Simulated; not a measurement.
All numbers below come from DFT PBE, scalar-relativistic, plane waves, PAW. Plane waves to 420 eV, a 6×6×6 mesh through Γ for the 7-atom cell and 0.02 eV Gaussian smearing; no spin polarisation.

The zero of energy is the elements' standard structures at the same level (O₂ as a molecule); no fitted shifts are applied.

Question: Propose a candidate for a hexagonal semiconductor made of O and V, with a gap near 2.8 eV, a formation energy near −2.32 eV/atom and about 21 Å³ per atom, in a cell of 7 atoms. Its symmetry should be P6mm (No. 183).

Answer: V2O5, space group P6mm (No. 183). V is surrounded by 1 O at 1.59 Å and 3 O at 1.78 Å; O on a site of symmetry 3m is surrounded by 1 V at 1.59 Å; around O on a site of symmetry 2mm lie 2 V at 1.78 Å.

```cif
data_structure
_symmetry_space_group_name_H-M 'P6mm'
_symmetry_Int_Tables_number 183
_cell_length_a 5.8995
_cell_length_b 5.8995
_cell_length_c 4.8602
_cell_angle_alpha 90.000
_cell_angle_beta 90.000
_cell_angle_gamma 120.000
_cell_volume 146.49
loop_
_atom_site_label
_atom_site_type_symbol
_atom_site_symmetry_multiplicity
_atom_site_Wyckoff_symbol
_atom_site_fract_x
_atom_site_fract_y
_atom_site_fract_z
_atom_site_occupancy
V1 V 2 b 0.33333 0.66667 0.38068 1
O1 O 2 b 0.33333 0.66667 0.05413 1
O2 O 3 c 0.00000 0.50000 0.48980 1
```

| Quantity | Value |
| --- | --- |
| Volume per atom | 20.9 Å³ |
| Density | 2.1 g/cm³ |
| Energy over the elements | −2.320 eV/atom |
| Gap on the 6×6×6 mesh of the 7-atom cell | 2.79 eV |

The structure comes from a generated guess, relaxed at this level; another structure or a mixture of phases may lie lower. The answer needn't be unique; the calculation gave this one.

No dispersion correction is applied, so the spacing and binding between layers, chains or molecules are poorly described. Kohn–Sham gaps at this level usually fall short of measured ones. No Hubbard U is applied to the 3d shell of V. Trial moments died out on the coarse mesh, so the last step has no spin; another magnetic start might hold. Symmetry constrained the relaxation, so the result can be a saddle point.

Wall times with 7 atoms in the input, where recorded: PBE single point, 30 s; PBE cell relaxation (2 runs), 2.5 to 3.4 min each. They ran on one thread of Arm Neoverse V2. Launch command: `dft run input.yaml --threads 1 --pin off --max-ram 2560MiB --backend cpu --events-out ev --progress --plain --runs-dir out`. The times give a sense of scale, and aren't a controlled comparison. The hosts were shared, so the times are rough. The program was a development build.
